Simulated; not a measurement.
# Computed Hubbard U of GdIn under several protocols (linear response)

```xyz
2
Lattice="3.8300 0.0000 0.0000 0.0000 3.8300 0.0000 0.0000 0.0000 3.8300" Properties=species:S:1:pos:R:3 pbc="T T T"
Gd    0.0000    0.0000    0.0000
In    1.9150    1.9150    1.9150
```

Plane waves and PAW, scalar-relativistic (no spin–orbit coupling), 6×6×6 k-mesh, space group Pm-3m; spin: collinear, parallel start. U acts on the Gd 4f shell and is computed by perturbation theory on the q mesh given, once.

Problem. What U results, and how much does the protocol matter?

Solution. 
```json
{"functional": "PBE", "mode": "one shot", "start": "U = 0", "q mesh": "2×2×2", "projectors": "all electron orthogonalised atomic", "cutoff (eV)": "420", "U (eV)": "Gd 4f: 5.11", "occupation in the last response cycle": "7.17", "gap with U": "zero (metallic on this mesh)", "largest moment with U (μB)": "7.24"}
{"functional": "PBE", "mode": "one shot", "start": "U = 0", "q mesh": "1×1×1", "projectors": "all electron orthogonalised atomic", "cutoff (eV)": "420", "U (eV)": "Gd 4f: 4.52", "occupation in the last response cycle": "7.17", "gap with U": "zero (metallic on this mesh)", "largest moment with U (μB)": "7.23"}
{"functional": "PBE", "mode": "one shot", "start": "U = 0", "q mesh": "2×2×2", "projectors": "orthogonalised atomic", "cutoff (eV)": "420", "U (eV)": "Gd 4f: 4.50", "occupation in the last response cycle": "7.18", "gap with U": "zero (metallic on this mesh)", "largest moment with U (μB)": "7.24"}
```

U is the difference of the inverse responses of the shell's occupation to a shift of its level, χ0⁻¹ − χ⁻¹. For the run that gives 4.50 eV: 1/(-0.4611) − 1/(-0.1496) = -2.17 + 6.68 = 4.51 eV (rounding, and the run's inverting the responses of all sites together, shift the last digit). χ0 is the response at fixed potentials; the self-consistent χ is smaller in size, because the electrons' repulsion opposes the change. With all else alike, changing the q mesh from 2×2×2 to 1×1×1 moves U by -0.59 eV; changing the projectors from all electron orthogonalised atomic to orthogonalised atomic moves U by -0.61 eV. The values for Gd 4f spread over 0.6 eV, so a U holds for its own projectors and protocol alone. Of 5 runs of this kind 2 are left out: 2 are in doubt (a U out of range, a response too weak to invert, a state that may not be the lowest or a known fault).

Caveats: U still moves with the q mesh, and no finer one shows it settled; filled bands differ between k-points; near a full or half-full shell U depends strongly on the state from which it is measured; only parallel moments were run, and the real order may differ; the cell was built on a prototype listed for this compound, which may not be its ambient form.

Cost: 3 timed runs behind this (inputs of 2 atoms) needed 9.8 to 23 s of wall time each, on 4 threads of Arm Neoverse V1. Launch command: `dft run input.yaml --threads 4 --pin off --max-ram 6144MiB --backend cpu --events-out ev --progress --plain --runs-dir out`. The hosts were shared, and the program was a development build.
